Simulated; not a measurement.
Geometry optimisation: input, command and trajectory.

```yaml
crystal:
  lattice:
    - [3.4750914764, 0.0, 0.0]
    - [-1.7375457382, 3.009517499, 0.0]
    - [0.0, 0.0, 4.3795687553]
  atoms:
    - { symbol: Sc, position: [0.0, 0.0, 0.0] }
    - { symbol: Rh, position: [0.0, 0.0, 0.5], spin: 0.66 }
    - { symbol: "N", position: [0.3333333333, 0.6666666667, 0.0], spin: 0.32 }
    - { symbol: "N", position: [0.6666666667, 0.3333333333, 0.0], spin: 0.32 }
basis:
  ecutwfc: 420
kpoints:
  mp_grid: { grid: [6, 6, 4] }
hamiltonian:
  xc: pbe
scf:
  occupations: { method: gaussian, width: 0.1 }
  lower_state_search: "off"
output:
  forces: true
  stress: true
  eigenvalues: true
  populations: true
magnetization:
  spin_polarized: true
relax:
  adjacent_minimum: "off"
  f_tol: 0.04
  max_steps: 70
  cell: { stress_tol: 0.4 }
```

```bash
dft run input.yaml --threads 1 --pin off --max-ram 2560MiB --backend cpu --events-out ev --progress --plain --runs-dir out
```

Theory: DFT PBE, scalar-relativistic, plane waves, PAW.

Of 10 frames 10 are shown, positions in Å and forces in eV/Å; the SCF threshold varies from step to step. Steps run on the plane waves of an earlier cell, with a Pulay correction in the pressure. The basis is chosen afresh for the last frame, the zero of the energies, and at times for earlier ones too; energy and pressure can step there, also at an unchanged geometry. Here that happened at step 7 (-38 meV/atom, 2.9 GPa); frames between the last choice of the basis and such a step carry an error that grows, as the cell changes, to that size.

```xyz
4
Lattice="3.4751 0.0000 0.0000 -1.7375 3.0095 0.0000 0.0000 0.0000 4.3796" Properties=species:S:1:pos:R:3:forces:R:3 pbc="T T T" step=1 free_energy_over_end_meV_per_atom=572.04 pressure_GPa=54.06
Sc    0.0000    0.0000    0.0000    0.0000    0.0000    0.0000
Rh    0.0000    0.0000    2.1898    0.0000    0.0000    0.0000
N     0.0000    2.0063    0.0000    0.0000    0.0000    0.0000
N     1.7375    1.0032    0.0000    0.0000    0.0000    0.0000
4
Lattice="3.5923 0.0000 0.0000 -1.7961 3.1110 0.0000 0.0000 0.0000 4.5931" Properties=species:S:1:pos:R:3:forces:R:3 pbc="T T T" step=2 free_energy_over_end_meV_per_atom=231.26 pressure_GPa=27.12
Sc    0.0000    0.0000    0.0000    0.0000    0.0000    0.0000
Rh    0.0000    0.0000    2.2966    0.0000    0.0000    0.0000
N     0.0000    2.0740    0.0000    0.0000    0.0000    0.0000
N     1.7961    1.0370    0.0000    0.0000    0.0000    0.0000
4
Lattice="3.7081 0.0000 0.0000 -1.8540 3.2113 0.0000 0.0000 0.0000 4.8067" Properties=species:S:1:pos:R:3:forces:R:3 pbc="T T T" step=3 free_energy_over_end_meV_per_atom=73.02 pressure_GPa=8.75
Sc    0.0000    0.0000    0.0000    0.0000    0.0000    0.0000
Rh    0.0000    0.0000    2.4033    0.0000    0.0000    0.0000
N     0.0000    2.1408    0.0000    0.0000    0.0000    0.0000
N     1.8540    1.0704    0.0000    0.0000    0.0000    0.0000
4
Lattice="3.7636 0.0000 0.0000 -1.8818 3.2594 0.0000 0.0000 0.0000 4.9423" Properties=species:S:1:pos:R:3:forces:R:3 pbc="T T T" step=4 free_energy_over_end_meV_per_atom=46.76 pressure_GPa=1.31
Sc    0.0000    0.0000    0.0000    0.0000    0.0000    0.0000
Rh    0.0000    0.0000    2.4711    0.0000    0.0000    0.0000
N     0.0000    2.1729    0.0000    0.0000    0.0000    0.0000
N     1.8818    1.0865    0.0000    0.0000    0.0000    0.0000
4
Lattice="3.7546 0.0000 0.0000 -1.8773 3.2516 0.0000 0.0000 0.0000 5.0077" Properties=species:S:1:pos:R:3:forces:R:3 pbc="T T T" step=5 free_energy_over_end_meV_per_atom=45.39 pressure_GPa=0.58
Sc    0.0000    0.0000    0.0000    0.0000    0.0000    0.0000
Rh    0.0000    0.0000    2.5039    0.0000    0.0000    0.0000
N     0.0000    2.1677    0.0000    0.0000    0.0000    0.0000
N     1.8773    1.0839    0.0000    0.0000    0.0000    0.0000
4
Lattice="3.7624 0.0000 0.0000 -1.8812 3.2583 0.0000 0.0000 0.0000 5.0125" Properties=species:S:1:pos:R:3:forces:R:3 pbc="T T T" step=6 free_energy_over_end_meV_per_atom=45.40 pressure_GPa=-0.06
Sc    0.0000    0.0000    0.0000    0.0000    0.0000    0.0000
Rh    0.0000    0.0000    2.5062    0.0000    0.0000    0.0000
N     0.0000    2.1722    0.0000    0.0000    0.0000    0.0000
N     1.8812    1.0861    0.0000    0.0000    0.0000    0.0000
4
Lattice="3.7624 0.0000 0.0000 -1.8812 3.2583 0.0000 0.0000 0.0000 5.0125" Properties=species:S:1:pos:R:3:forces:R:3 pbc="T T T" step=7 free_energy_over_end_meV_per_atom=7.17 pressure_GPa=2.88
Sc    0.0000    0.0000    0.0000    0.0000    0.0000    0.0000
Rh    0.0000    0.0000    2.5062    0.0000    0.0000    0.0000
N     0.0000    2.1722    0.0000    0.0000    0.0000    0.0000
N     1.8812    1.0861    0.0000    0.0000    0.0000    0.0000
4
Lattice="3.7742 0.0000 0.0000 -1.8871 3.2685 0.0000 0.0000 0.0000 5.1164" Properties=species:S:1:pos:R:3:forces:R:3 pbc="T T T" step=8 free_energy_over_end_meV_per_atom=1.78 pressure_GPa=0.78
Sc    0.0000    0.0000    0.0000    0.0000    0.0000    0.0000
Rh    0.0000    0.0000    2.5582    0.0000    0.0000    0.0000
N     0.0000    2.1790    0.0000    0.0000    0.0000    0.0000
N     1.8871    1.0895    0.0000    0.0000    0.0000    0.0000
4
Lattice="3.7759 0.0000 0.0000 -1.8880 3.2701 0.0000 0.0000 0.0000 5.1810" Properties=species:S:1:pos:R:3:forces:R:3 pbc="T T T" step=9 free_energy_over_end_meV_per_atom=1.54 pressure_GPa=-0.08
Sc    0.0000    0.0000    0.0000    0.0000    0.0000    0.0000
Rh    0.0000    0.0000    2.5905    0.0000    0.0000    0.0000
N     0.0000    2.1800    0.0000    0.0000    0.0000    0.0000
N     1.8880    1.0900    0.0000    0.0000    0.0000    0.0000
4
Lattice="3.7759 0.0000 0.0000 -1.8880 3.2701 0.0000 0.0000 0.0000 5.1810" Properties=species:S:1:pos:R:3:forces:R:3 pbc="T T T" step=10 free_energy_over_end_meV_per_atom=0.00 pressure_GPa=-0.06
Sc    0.0000    0.0000    0.0000    0.0000    0.0000    0.0000
Rh    0.0000    0.0000    2.5905    0.0000    0.0000    0.0000
N     0.0000    2.1800    0.0000    0.0000    0.0000    0.0000
N     1.8880    1.0900    0.0000    0.0000    0.0000    0.0000
```

The start puts this composition into another compound's structure type, which needn't suit it. The cell swells from 11.5 to 16.0 Å³ an atom, so the end can be far from any stable crystal. At the end the space group is P6/mmm (tolerance 0.05 Å).

It took 40 s on 1 thread of Arm Neoverse V2 (shared host), peak memory 0.37 GiB.

The k mesh is coarse.